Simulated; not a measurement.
# What DFT gives for SrZnAsF

```
CELL_PARAMETERS angstrom
4.12350 0.00000 0.00000
0.00000 4.12350 0.00000
0.00000 0.00000 9.21693
ATOMIC_POSITIONS crystal
Sr 0.25000 0.25000 0.34240
Sr 0.75000 0.75000 0.65760
F 0.25000 0.75000 0.50000
F 0.75000 0.25000 0.50000
Zn 0.25000 0.75000 0.00000
Zn 0.75000 0.25000 0.00000
As 0.75000 0.75000 0.16420
As 0.25000 0.25000 0.83580
```

Method: r2SCAN, no spin polarisation; PAW, plane waves to 500 eV, 6×6×3 Γ-centred mesh, fermi-dirac occupations (width 0.1 eV), atoms fixed.

Is there a gap, and of what kind?

The gap is 0.98 eV, direct at the points sampled.

Is the cell too large or too small?

The pressure is -1.4 GPa (compression positive), so with the atoms held at these fractions the cell would first shrink.

What is the formation energy?

-2.11 eV an atom against the elements' usual phases (free molecules for gases, crystals otherwise, with no correction for O₂ or N₂), so it is bound against them; other compounds may still compete. Relaxing would lower it.

How is the charge shared?

Bader charges in e: Sr +1.62, Zn +0.52, As -1.27, F -0.87. In the mean Sr gives up most and As takes most.

Which atom feels the largest force, and which way?

The largest is on Sr1 (and as large on other atoms): 0.41 eV/Å, components (0.00, 0.00, 0.41). It makes 55° with the line to a nearest neighbour, F3 at 2.52 Å.

Origin: a known structure type with other elements, at an estimated volume, so it need not be a known compound.

Timing: the run behind this (8 atoms in its input) needed 1.7 min of wall time on one thread (processor not recorded). The program was a development build.
